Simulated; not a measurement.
input.yaml

```yaml
crystal:
  lattice:
    - [2.7214987538, 0.0, 0.0]
    - [0.0, 2.7214987538, 0.0]
    - [0.0, 0.0, 2.7214987538]
  atoms:
    - { symbol: Nb, position: [0.0, 0.0, 0.0] }
hamiltonian:
  xc: pbesol
  pseudopotentials:
    kind: paw
    paw:
      Nb: "pseudopotentials/Nb.paw"
basis:
  ecutwfc: 420
  fft_grid_basis: typed
kpoints:
  mp_grid: { grid: [13, 13, 13], shift: [0, 0, 0] }
magnetization:
  spin_polarized: false
scf:
  occupations: { method: fermi_dirac, width: 0.1 }
  lower_state_search: "off"
output:
  stress: true
  write_density: true
  write_potential: true
  elf: true
  volumetric_format: npy
```

Output

```
Warning: the record states the generating functional pbe (its physics header spells it `PBE`), which answers neither for hamiltonian.xc's functional nor for the pbesol family's — results may be inconsistent (PPs are generated against a specific XC)
Engine: dft, x86_64-unknown-linux-gnu
Pseudopotentials: kind: paw
Pseudopotential: Nb, paw, valence charge 13, recommended cutoff 420 eV (normal) 
Functional definition: PBEsol
  exchange = pbesol_x
  correlation = pbesol_c
Crystal: 1 atoms, lattice volume = 20.157 Å³
Basis set: ecut = 420 eV, 389 PW (Γ)
Bands: 11, of which v1, the nominal top of the filled ones, is band 7 counted from 1 (6 counted from 0)
Symmetry: 48 space group operations
Space group: Pm-3m (ITA 221), of the structure as read, at distance tolerance 2.7e-5 Å
k-points: 84 of 2197
Non-local potential: Nb, projectors of the file, l = 0: 3, l = 1: 2, l = 2: 2, l = 3: 1
PAW form: soft (Blöchl's): semilocal exchange-correlation on the pseudo side does not see the compensation charge
PAW frozen core: Nb, regenerated for the run's functional, and the local potential with it (the file was generated under x = pbe(κ = 0.804, μ = 0.2195149727645171), c = pbe(β = 0.06672455060314922))
PAW one-centre angular grid: Nb, 590 points (default); XC on 64 Gauss nodes
Initial density: superposition of atomic densities (neutral atoms: chi_scale 0, normalization atom), corrected by the library's trained network
Initial wavefunctions: pseudopotential atomic-orbital guess
Functional: x = pbesol(κ = 0.804, μ = 0.12345679012345678), c = pbesol(β = 0.046)
SCF iter   1: F=—  HF=-4494.442776 eV  |F-HF|=—  |Δ(HF+E_count)|=         —  Δρ=4.21e-3  dr2=2.13e-3  ethr=1.77e-3  ⟨swp⟩=5.0  Hψ=5409  notcnv=0
SCF iter   2: F=—  HF=-4494.442324 eV  |F-HF|=—  |Δ(HF+E_count)|=   4.52e-4  Δρ=2.36e-3  dr2=5.79e-4  ethr=1.64e-5  ⟨swp⟩=1.8  Hψ=1781  notcnv=0
SCF iter   3: F=—  HF=-4494.442227 eV  |F-HF|=—  |Δ(HF+E_count)|=   9.66e-5  Δρ=2.31e-4  dr2=9.81e-6  ethr=4.45e-6  ⟨swp⟩=2.1  Hψ=1087  notcnv=0
SCF iter   4: F=—  HF=-4494.442227 eV  |F-HF|=—  |Δ(HF+E_count)|=   7.74e-7  Δρ=5.40e-5  dr2=2.16e-7  ethr=7.55e-8  ⟨swp⟩=2.4  Hψ=1448  notcnv=0
iter 5 did not close the SCF: its close was put off for the readings that it lacked (scf_convergence_deferred on its scf_iter line)
SCF iter   5: F=-4494.442227 eV  HF=-4494.442227 eV  |F-HF|=2.59e-9  |Δ(HF+E_count)|=   3.01e-8  Δρ=9.15e-6  dr2=6.99e-9  ethr=1.66e-9  ⟨swp⟩=2.0  Hψ=1204  notcnv=0
SCF iter   6: F=-4494.442227 eV  HF=-4494.442227 eV  |F-HF|=1.89e-10  |Δ(HF+E_count)|=   1.41e-9  Δρ=1.83e-6  dr2=2.69e-10  ethr=5.37e-11  ⟨swp⟩=4.0  Hψ=4321  notcnv=0
SCF 1 converged in 6 iterations: F = -4494.442227 eV  dr2 = 2.69e-10
SCF converged after 6 iterations
Free energy (F): -4494.442227 eV
Harris-Foulkes:  -4494.442227 eV  (|F-HF|=1.89e-10)
Internal energy: -4494.409612 eV  (E = F + TS)
E sigma→0 (E₀):  -4494.425919 eV
Entropy (-TS):   -0.032615 eV (-32.615 meV/atom)
Fermi energy:    15.550085 eV
--- Per-component energies (eV) ---
  E_band       = -98.452646
  E_kinetic    = 394.361830
  E_local      = -808.594954  (includes V_loc(G=0)·N_el)
  E_nonlocal   = 123.337422
  E_hartree    = 256.645856
  E_xc         = -173.549211
  E_vxc        = -211.301670  (∫ρ·V_xc dr)
  E_paw        = -3018.256130  (= ΣΔE_a)
  E_vpaw       = -109.546696  (= ΣTr[D̂ρ^β])
  E_aug_tail   = 0.000007  (compensation charges beyond the density's cutoff)
  E_ewald      = -1268.543140
  E_core_change = 0.188709  (= ΣΔE_core)
  E_smearing   = -0.032615  (= −TS)
  E_closure    = 0.000000  (closes the sum)
  Σ components = -4494.442227   (vs F -4494.442227, Δ=0.00e0)
--- Stress (GPa, compression-positive) ---
       -5.570145      -0.000000       0.000000
       -0.000000      -5.570145       0.000000
        0.000000       0.000000      -5.570145
  P = ⅓ Tr σ = -5.5701 GPa (-55.701 kbar)
--- Band table (eV; the first three rows and the last of 84) ---
  k-point 0: bands = ["-39.0347", "-14.3600", "-14.3600", "-14.3600", "9.9398", "12.7634", "12.7634", "20.6078", "20.6078", "20.6078", "30.0271"]
  k-point 1: bands = ["-39.0243", "-14.4494", "-14.3524", "-14.3524", "10.1087", "12.8086", "12.9513", "20.3429", "20.3429", "20.6263", "29.2241"]
  k-point 2: bands = ["-38.9951", "-14.6921", "-14.3314", "-14.3314", "10.5623", "12.9370", "13.5073", "19.6909", "19.6909", "20.6779", "27.6398"]
  k-point 83: bands = ["-38.5017", "-15.3855", "-15.3829", "-15.3829", "13.0467", "13.1409", "13.1409", "22.6014", "22.6014", "23.1405", "27.1287"]
```

Launched by

```sh
dft run input.yaml --threads 2 --pin off --max-ram 5120MiB --backend cpu --events-out ev --progress --plain --runs-dir out
```

On 2 threads of Intel(R) Xeon(R) 6975P-C (Granite Rapids) (shared host) this took about 0.5 s of wall time and 0.83 s of CPU time.
